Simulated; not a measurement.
**Structures of KCrS₂: which is lowest?**

Plane-wave DFT with scalar-relativistic PAW potentials, cutoff 420 eV, Γ-centred meshes chosen by cell and gap, Gaussian smearing with energies taken to zero width. Every cell was relaxed (cell and atoms) in a run of its own, within the symmetry of its start. Functional: PBE.

Relaxed structures (starts from databases or built by putting these elements on another compound's sites):
A. I4/mcm, 8 atoms in the computed cell, a = 7.775 Å, c = 6.355 Å; sites (symmetry × multiplicity) K 422 × 4, Cr -42m × 4, S m.2m × 8; start: built
B. P3m1, 4 atoms in the computed cell, a = 3.950 Å, c = 7.325 Å; sites (symmetry × multiplicity) K 3m. × 1, Cr 3m. × 1, S 3m. × 1 + 3m. × 1; start: built

Rank them by energy. Could pressure change the order?

```csv
structure,group,E − E(lowest) (meV/atom),V (Å³/atom),gap on mesh (eV)
A,I4/mcm,0.0,24.01,0.00
B,P3m1,179,24.75,0.00
```

A is lowest, 179 meV/atom under B. The lowest is also the densest of these, so pressure wouldn't bring one of the others in at first order. Other structures may lie lower than all of these, and vibrations aren't counted.

Moments started parallel, and an antiferromagnetic order may lie lower. Magnetic cells started from one order each; another order can shift an energy by tens of meV per atom.

Time and hardware: of two timed runs behind this (PBE cell relaxation; inputs of 4 to 8 atoms), the shorter needed 3.9 min of wall time and the longer 5.8 min, on one thread of Arm Neoverse V1. Launch command: `dft run input.yaml --threads 1 --pin off --max-ram 2560MiB --backend cpu --events-out ev --progress --plain --runs-dir out`. The hosts were shared, so the times are rough. The program was a development build.
